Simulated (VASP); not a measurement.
Set up this calculation in VASP 6.6.1, as the native input.

- Task: single point
- Functional: r2SCAN
- Potentials or basis: VASP PAW PBE potentials, release 64 (Sm, S)
- Cutoff: 520 eV
- k mesh: 6 × 6 × 5
- Occupations: gaussian, width 0.05 eV
- Spin: collinear spin, ferromagnetic start
- Starting moments: [5.0, 0.0] μB
- Hubbard terms: Sm f U = 6 eV
- Further INCAR settings: ALGO = Normal; EDIFF = 1e-06; NBANDS = 22

The structure of SmS lies in POSCAR:

```
SmS
1.0
    4.0214562600      0.0000000000      0.0000000000
   -2.0107281300      3.4826832800      0.0000000000
    0.0000000000      0.0000000000      3.9247420700
Sm S
1 1
Direct
    0.0000000000      0.0000000000      0.0000000000
    0.6666666667      0.3333333333      0.5000000000
```

Measurements of this composition are mostly on another form, of space group No. 225.

One way to write it, as run:

INCAR

```
SYSTEM = SmS
PREC = Accurate
ENCUT = 520
EDIFF = 1E-6
ISMEAR = 0
SIGMA = 0.05
LREAL = .False.
LASPH = .True.
NELM = 100
ALGO = Normal
ISIF = 2
LWAVE = .False.
LCHARG = .False.
ISPIN = 2
MAGMOM = 5 0
LORBIT = 11
LMAXMIX = 6
LDAU = .True.
LDAUTYPE = 2
LDAUL = 3 -1
LDAUU = 6 0
LDAUJ = 0 0
LDAUPRINT = 1
METAGGA = R2SCAN
LMIXTAU = .True.
NBANDS = 22
```

KPOINTS

```
regular mesh
0
Gamma
  6 6 5
  0 0 0
```

Potentials or basis: VASP PAW PBE potentials, release 64 (Sm, S).

The run is started by

```bash
$ cat potpaw_PBE.64/Sm/POTCAR potpaw_PBE.64/S/POTCAR > POTCAR
$ mpirun -np 1 vasp_std > vasp.out
```

Results of the run:

| Property | Result |
| --- | --- |
| Pressure | -6.6 GPa |
| Band gap on the k mesh | none (metal or under the smearing width) |
| Net moment | 6.00 μB per cell |
| Site moments | Sm +5.32; S -0.07 μB |
| Valence electrons inside the program's atomic spheres | Sm 13.43; S 3.74 |

Caveat: the magnetic or orbital state may not be the lowest; the PAW data sets were made with another functional, which shifts forces and pressure a little; spin-orbit coupling is left out, which moves the levels of the heavy elements.

It took 3 min on 1 thread of Intel(R) Xeon(R) 6975P-C (Granite Rapids), on a shared host, peak memory 0.23 GiB.
